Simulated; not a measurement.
**InGa3N4: the band gap up the ladder of functionals**

One table from this session's results is given with a row withheld; the runs are named, their logs left out.

Code: an electronic-structure code. PAW datasets, plane waves. No spin polarisation and no zero-point or thermal motion; the cell was built from a prototype and may be hypothetical.

## Starting point

The cell was relaxed beforehand with r2SCAN.

It is monoclinic, Cm (No. 8); a = 12.063 Å, b = 3.266 Å, c = 5.681 Å, β = 117.8° in the conventional setting, 12.38 Å³ an atom. Ga has 4 N at 1.96–2.02 Å; Ga has 4 N at 1.92–2.01 Å; N has 3 Ga at 1.96 Å and 1 In at 2.12 Å; N has 4 Ga at 2.00–2.02 Å; Ga has 4 N at 1.93–2.00 Å.

As a file:

```xyz
8
Lattice="6.0316 -1.6331 -0.0010 6.0316 1.6331 -0.0010 -2.6488 0.0000 5.0259" Properties=species:S:1:pos:R:3 pbc="T T T"
Ga   -0.9218    0.0000    1.6476
Ga    0.6114    0.0000    4.6000
N     9.4618    0.0000    0.6379
N    -1.1610    0.0000    3.6517
Ga    3.8583    0.0000    4.2105
In    7.9341    0.0000    2.1051
N     2.1073    0.0000    3.3991
N     6.0576    0.0000    1.1017
```

The first run:

The input, input.yaml:

```yaml
crystal:
  lattice:
    - [6.0315617647, -1.633107345, -0.0010042031]
    - [6.0315617647, 1.633107345, -0.0010042031]
    - [-2.6488181703, 0.0, 5.0259199179]
  atoms:
    - { symbol: Ga, position: [-0.0044364668, -0.0044364668, 0.3278184438] }
    - { symbol: Ga, position: [0.2516824786, 0.2516824786, 0.9153650827] }
    - { symbol: "N", position: [0.8122960328, 0.8122960328, 0.1272487563] }
    - { symbol: "N", position: [0.0633054791, 0.0633054791, 0.726597184] }
    - { symbol: Ga, position: [0.5038387146, 0.5038387146, 0.8379549534] }
    - { symbol: In, position: [0.74974909, 0.74974909, 0.4191383614] }
    - { symbol: "N", position: [0.32322065, 0.32322065, 0.6764482318] }
    - { symbol: "N", position: [0.5503440216, 0.5503440216, 0.2194289867] }
kpoints:
  mp_grid: { grid: [8, 8, 6] }
  band_path:
    path:
      - [[0.0, 0.0, 0.0], [-0.2734226578077, 0.2734226578077, -3.386966430606e-18]]
      - [[0.2734226578077, 0.7265773421923, -1.864318963115e-16], [0.5, 0.5, -1.864318963115e-16], [0.0, 0.0, 0.0], [0.5, 0.5, -0.5], [0.2502271385186, 0.7497728614814, -0.5]]
      - [[-0.2502271385186, 0.2502271385186, -0.5], [-1.573599987597e-20, -1.988926680131e-20, -0.5], [0.0, 0.0, 0.0]]
      - [[-1.412724780229e-17, 0.5, -0.5], [0.0, 0.0, 0.0], [2.797492953922e-17, 0.5, -9.321594815575e-17]]
    npoints: 10
hamiltonian:
  xc: pbe
scf:
  occupations: { method: fermi_dirac, width: 0.02 }
  n_extra_bands: 6
output:
  forces: true
  stress: true
  eigenvalues: true
```

Started as:

```sh
$ dft run input.yaml --threads 4 --pin off --max-ram 6451MiB --backend cpu --events-out ev --progress --plain --runs-dir out
```

Steps of the session up to this table: PBE bands along the symmetry lines; r2SCAN; HSE06; Single point with PBE+SOC; Single point with PBE0.

One table of the session follows, with a row left open; its other results are not shown here.

```
  level  gap (eV)
    PBE      1.03
 r2SCAN      1.39
  HSE06      2.18
PBE+SOC      1.03
   PBE0         ?
```

Estimate the missing values for PBE0.

**Answer.** gap (eV): 2.85. In the column «gap (eV)» it is the highest.

Meshes: PBE 8×8×6, r2SCAN 8×8×6, HSE06 6×6×4, PBE+SOC 8×8×6, PBE0 6×6×4

PBE gives the least gap, 1.03 eV, and PBE0 the largest, 2.85 eV. Against HSE06, PBE is short by 1.15 eV, at 47 % of it, and r2SCAN 63 %. PBE0 lies 0.66 eV above HSE06, which differs from it by screening the long-range exchange.

Limits of these values: Warnings in the runs' records: stress scf threshold loose, stress exchange threshold loose.

Timing: 5 timed runs behind this (inputs of 8 atoms) took 6.3 s to 3 min of wall time each (median 39 s), on 4 threads of AMD EPYC 9R45 (Zen 5). Of these: PBE band structure, 6.3 s; r2SCAN single point, 13 s; HSE06 single point, 2.7 min; PBE0 single point, 3 min. Each time covers all that its run computed. The hosts were shared, so the times are rough. The program was a development build.
